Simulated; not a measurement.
**An added Li started as a split pair with a Ti atom in anatase TiO2, 109 atoms, charge 0**

All numbers come from an electronic-structure code (PAW, plane waves, no spin–orbit coupling) at the single k point (¼, ¼, ¼) without its symmetry partners. The atoms were relaxed with PBEsol in a fixed cell; other functionals are single points on those atoms unless said otherwise. The valence top and gap of the host come from its small cell on a dense mesh, with the band extrema sought between the mesh points, lined up by the mean potential, PBEsol gap 2.10 eV, r²SCAN gap 2.54 eV.

Cell: a = 11.311 Å, b = 11.311 Å, c = 9.548 Å, α = 90.00°, β = 90.00°, γ = 90.00°.

Nearest atoms after relaxation, from the placed atom (for vacancies from the middle of the vacant sites): O at 1.85 Å, O at 1.87 Å, O at 2.09 Å, O at 2.09 Å, O at 2.11 Å, O at 2.23 Å, Ti at 2.74 Å, Ti at 2.86 Å.

Chemical potentials μ are those of reference phases of the elements at zero temperature by the same functional (the usual solids, diamond for C, grey Sn, and the molecules H2, N2, O2, F2, Cl2, Br2 and S8).

```
functional  E(defect) − E(host) − Σ nμ + q·E_VBM (eV)  monopole (eV)  alignment (eV)  formation energy at E_F = VBM (eV)  moment (μB)             wall time, shared host
    PBEsol                                       0.27           0.00            0.00                                0.27          0.9  52 s on NVIDIA GB300 (relaxation)
```

Q: Estimate the formation energy and moment that r²SCAN gives on these atoms.

A: 0.57 eV at E_F = VBM, moment 1.0 μB.

r²SCAN one-electron levels near the gap (the ten most localised at most), from the host's valence top:

| level (eV) | spin | filling | atoms sharing it | element of the atom with most weight |
| --- | --- | --- | --- | --- |
| -0.14 | down | 1.00 | 42.5 | spread |
| -0.13 | up | 1.00 | 42.1 | spread |
| -0.07 | down | 1.00 | 26.8 | O |
| -0.07 | up | 1.00 | 27.2 | O |
| 0.00 | down | 1.00 | 23.7 | O |
| 0.00 | up | 1.00 | 23.9 | O |
| 0.04 | down | 1.00 | 34.3 | spread |
| 0.05 | up | 1.00 | 35.4 | spread |
| 0.09 | down | 1.00 | 35.4 | spread |
| 0.10 | up | 1.00 | 36.5 | spread |

All elements are taken at their own reference at once; growth conditions shift these energies, within the limits that competing phases set.

One k point and a cell of this size can leave errors of several tenths of an eV in such numbers.
